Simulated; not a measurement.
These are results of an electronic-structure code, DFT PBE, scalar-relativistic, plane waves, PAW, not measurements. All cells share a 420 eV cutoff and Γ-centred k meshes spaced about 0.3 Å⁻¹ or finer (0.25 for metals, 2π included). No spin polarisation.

Temperature and zero-point effects are left out.

Compare these two cells of K2NaLaN2, each relaxed at this level.

A.

Space group Cmmm (No. 65). a = 7.072 Å, b = 12.924 Å, c = 3.547 Å, α = 90.00°, β = 90.00°, γ = 90.00°
```tsv
atom	site	symmetry	x	y	z
K	4f	..2/m	0.7500	0.2500	0.5000
Na	2a	mmm	0.0000	0.0000	0.0000
La	2c	mmm	0.5000	0.0000	0.5000
N	4i	m2m	0.0000	0.3766	0.0000
```

B.

Space group P4/mmm (No. 123). a = 4.628 Å, b = 4.628 Å, c = 9.160 Å, α = 90.00°, β = 90.00°, γ = 90.00°
```
atom  site  symmetry       x       y       z
   K    2h       4mm  0.5000  0.5000  0.1882
  Na    1b     4/mmm  0.0000  0.0000  0.5000
  La    1a     4/mmm  0.0000  0.0000  0.0000
   N    2f      mmm. 0.0000  0.5000  0.0000
```

Question: Which form is favoured at zero pressure, and by what margin per atom?

Answer: They are level within the accuracy (4 meV/atom apart, with A the lower in these runs). A has space group Cmmm (No. 65), 27.0 Å³/atom and no gap on its mesh; B has space group P4/mmm (No. 123), 32.7 Å³/atom and no gap. Counting N atoms around K, La and Na (those within 1.25 times the shortest such distance or 1.15 times the sum of covalent radii; the shortest distance is added where it is long for a bond), A has K 4, Na 4 from 3.9 Å, La 4 and B has K 4, Na 8 from 5.1 Å, La 4. In A, K has 4 N at 2.99 Å, 4 K at 3.54–3.55 Å and 2 La at 3.68 Å; Na is surrounded by 2 Na at 3.55 Å, 4 N at 3.88 Å and 4 La at 3.96 Å; La is surrounded by 4 N at 2.39 Å, 2 La at 3.55 Å, 4 K at 3.68 Å and 4 Na at 3.96 Å; N is surrounded by 2 La at 2.39 Å, 4 K at 2.99 Å, 1 N at 3.19 Å, 2 N at 3.55 Å and 2 Na at 3.88 Å. In B, K has 4 N at 2.89 Å, 1 K at 3.45 Å, 4 La at 3.70 Å and 4 Na at 4.34 Å; Na is surrounded by 8 K at 4.34 Å, 2 La at 4.58 Å and 4 Na at 4.63 Å; La is surrounded by 4 N at 2.31 Å, 8 K at 3.70 Å and 2 Na at 4.58 Å; around N lie 2 La at 2.31 Å and 4 K at 2.89 Å. Both come from trial cells of a structure search, whose lowest cell (Cm, 32.5 Å³/atom) lies 187 meV/atom below the lower of the two.

The k mesh leaves some 4 meV/atom of noise in the energy of each metallic cell. A magnetic state wasn't ruled out in cells without spin, among them Cmmm. Cells relaxed within their symmetry can be saddle points. Some structure types and database cells were kept out of the candidates from the start, so a known form may be missing.

Cost: 3 of the runs behind this (PBE cell relaxation; inputs of 6 atoms) needed 1.8 to 14 min of wall time each, on one thread of Arm Neoverse V1. Launch command: `dft run input.yaml --threads 1 --pin off --max-ram 2560MiB --backend cpu --events-out ev --progress --plain --runs-dir out`. The hosts were shared, so the times are rough. The program was a development build.
